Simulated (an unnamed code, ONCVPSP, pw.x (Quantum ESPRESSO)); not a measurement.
# Zr (Z = 40): does the ONCV potential hold in the solid?

ONCVPSP 4.0.1.1 (patched build) input, shortened (lines: element, Z, core and valence counts, functional; n l f; lmax; l rc ep ncon nbas qcut; lloc lpopt rc5 dvloc0; l nproj debl; icmod fcfact rcfact), LDA (Perdew-Wang 92), scalar-relativistic:

```
  Zr 40.00    6    4  -001012      upf
    1    0    2.00
    2    0    2.00
    2    1    6.00
    3    0    2.00
    3    1    6.00
    3    2   10.00
    4    0    2.00
    4    1    6.00
    4    2    2.00
    5    0    2.00
    2
    0    2.25    0.00    4    7    6.80
    1    1.80    0.00    4    7    6.60
    2    2.00    0.00    4    8    4.30
    4    2    1.35   -1.00
    0    2    3.60
    1    2    0.90
    2    2    2.70
    1    0.65    0.00
```

In the p channel the program set the typed energies aside and used -1.195, 0.250 Ha.

Atomic tests: cutoffs needed: 32 Ha and 57 Ha (the cutoffs (Ha) at which the residual kinetic energy of the hardest occupied pseudo-wave falls to 1 and 0.1 mHa per electron); ghost test: no bound ghost flagged; no localised positive-energy state flagged; largest excitation error: -8.6 meV (all-electron minus pseudo) for 4s2 4p6 4d2 5s0, out of 4 test configurations.

Crystal test: fcc Zr in pw.x 7.5, no spin, 13³ k-points, Fermi–Dirac smearing 0.01 Ry, cutoffs 135/540 Ry. The reference is all-electron LAPW (unnamed code) with the same functional, mesh and smearing; V0 and B0 come from Birch–Murnaghan fits to the pressures at five volumes. Errors are pseudo minus all-electron; Δ is the rms difference of the E(V) curves that follow from these fits, minima aligned, over ±6 % about the mean V0. Mesh and smearing are coarse, so the numbers serve the comparison and aren't converged zero-temperature values; the lattice is a test structure that the element need not adopt.

| V (Å³/atom) | P all-electron (GPa) | P pseudo (GPa) |
| --- | --- | --- |
| 20.529 | 5.71 | 5.82 |
| 21.069 | 2.78 | 2.88 |
| 21.609 | 0.14 | 0.23 |
| 22.149 | -2.23 | -2.15 |
| 22.689 | -4.36 | -4.29 |

All-electron: a0 = 4.424 Å (V0 = 21.64 Å³/atom), B0 = 99.5 GPa.

Pseudopotential: mean pressure error (GPa): +0.09; a0 (Å): 4.425; a0 error (%): +0.03; B0 error (%): +0.0; Δ (meV/atom): 0.4.

**Question.** At the middle volume, how do free energy and pressure move when the wave cutoff is lowered (ecutrho kept at four times it)?

**Answer.**

```csv
cutoff (Ry),shift of F (meV/atom),shift of P (GPa)
61,+61.4,-0.43
81,+40.1,+0.12
108,+10.6,-0.62
```

The run at the middle volume (84 k-points, 7 iterations) took about 2 min on one core of a shared host (Neoverse-N1, 64 threads, 124 GiB, load 48).
